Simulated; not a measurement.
## Polymorphs of TiSn₂Te₄

Level of theory: DFT PBE, scalar-relativistic, plane waves, PAW. All cells share a 420 eV cutoff and Γ-centred k meshes spaced at most about 0.3 Å⁻¹ (about 0.25 or finer for metals, 2π included). Spin is collinear in cells that carry moments; the others ran without spin or lost their moments.

The zero of energy is the elements' standard structures at the same level; no fitted shifts are applied. The references include grey tin.

Temperature and zero-point effects are left out. The comparison covers the computed candidates alone. No dispersion correction is applied, so the spacing and binding between layers, chains or molecules are poorly described (R-3m, Pbam), and this can change margins and order among such cells. These runs have no spin–orbit coupling, which can matter for Te. The reference form of Te is held partly by dispersion forces, which this level lacks. The magnetic state reached may not be the lowest.

Invented guesses were relaxed alike, and ends that match in structure, energy and magnetic state were merged. ΔE counts from the first row. Coordination counts Te atoms around Sn and Ti (those within 1.25 times the shortest such distance or 1.15 times the sum of covalent radii, 1.27 where that leaves under three; a plus sign parts nearer from farther groups). The ends were matched against large subsets of the Crystallography Open Database and the Materials Project, so a missing match doesn't prove that a structure is unreported.

```tsv
#	reached from	type and space group	atoms	Å³/atom	coordination	ΔE (meV/atom)	gap on mesh (eV)	moments	in databases
1	Ca2SnS4 type (Cmmm)	Cmmm (No. 65)	7	34.0	Ti 6, Sn 6	0	0.00	none	no match
2	a cell proposed by chemical analogy	R-3m (No. 166)	7	32.6	Ti 6, Sn 3+3	11	0.00	parallel, 0.3 μB	no match
3	a cell proposed by chemical analogy	Pbam (No. 55)	14	33.2	Ti 6, Sn 3+2	23	0.00	none	no match
```

The lowest: Space group Cmmm (No. 65), orthorhombic, a = 9.204 Å, b = 12.340 Å, c = 4.197 Å. Ti is surrounded by 6 Te at 2.83–2.86 Å; Sn is surrounded by 6 Te at 3.11–3.12 Å; around Te on a site of symmetry m2m lie 1 Ti at 2.83 Å and 4 Sn at 3.12 Å; Te on a site of symmetry 2mm has 2 Ti at 2.86 Å and 2 Sn at 3.11 Å. Its energy over the elements is −0.41 eV/atom. Whether it is stable depends on the other phases of the system, which aren't compared here. An observed structure of this formula, if there is one, may be missing.

```cif
data_structure
_symmetry_space_group_name_H-M 'Cmmm'
_symmetry_Int_Tables_number 65
_cell_length_a 9.2044
_cell_length_b 12.3399
_cell_length_c 4.1967
_cell_angle_alpha 90.000
_cell_angle_beta 90.000
_cell_angle_gamma 90.000
_cell_volume 476.67
loop_
_atom_site_label
_atom_site_type_symbol
_atom_site_symmetry_multiplicity
_atom_site_Wyckoff_symbol
_atom_site_fract_x
_atom_site_fract_y
_atom_site_fract_z
_atom_site_occupancy
Ti1 Ti 2 a 0.00000 0.00000 0.00000 1
Sn1 Sn 4 f 0.25000 0.75000 0.50000 1
Te1 Te 4 i 0.50000 0.27036 0.00000 1
Te2 Te 4 h 0.21157 0.00000 0.50000 1
```

The second: Space group R-3m (No. 166), trigonal, a = 4.089 Å, c = 47.235 Å. Around Ti lie 6 Te at 2.85 Å; Sn has 3 Te at 2.92 Å and 3 Te at 3.59 Å; around Te on its first site lie 3 Sn at 2.92 Å; Te on its second site is surrounded by 3 Ti at 2.85 Å. Counting Te atoms around Sn and Ti, the first has Ti 6, Sn 6 and the second has Ti 6, Sn 3+3. Cells relaxed within their symmetry can be saddle points.

```
Ti Sn Te
1.0
     2.04449    1.18039   15.74503
    -2.04449    1.18039   15.74503
     0.00000   -2.36077   15.74503
Ti Sn Te
1 2 4
Direct
  0.00000 0.00000 0.00000
  0.42446 0.42446 0.42446
  0.57554 0.57554 0.57554
  0.12746 0.12746 0.12746
  0.87254 0.87254 0.87254
  0.29957 0.29957 0.29957
  0.70043 0.70043 0.70043
```

Some types were kept out of the candidates beforehand, so the set may lack a known form.
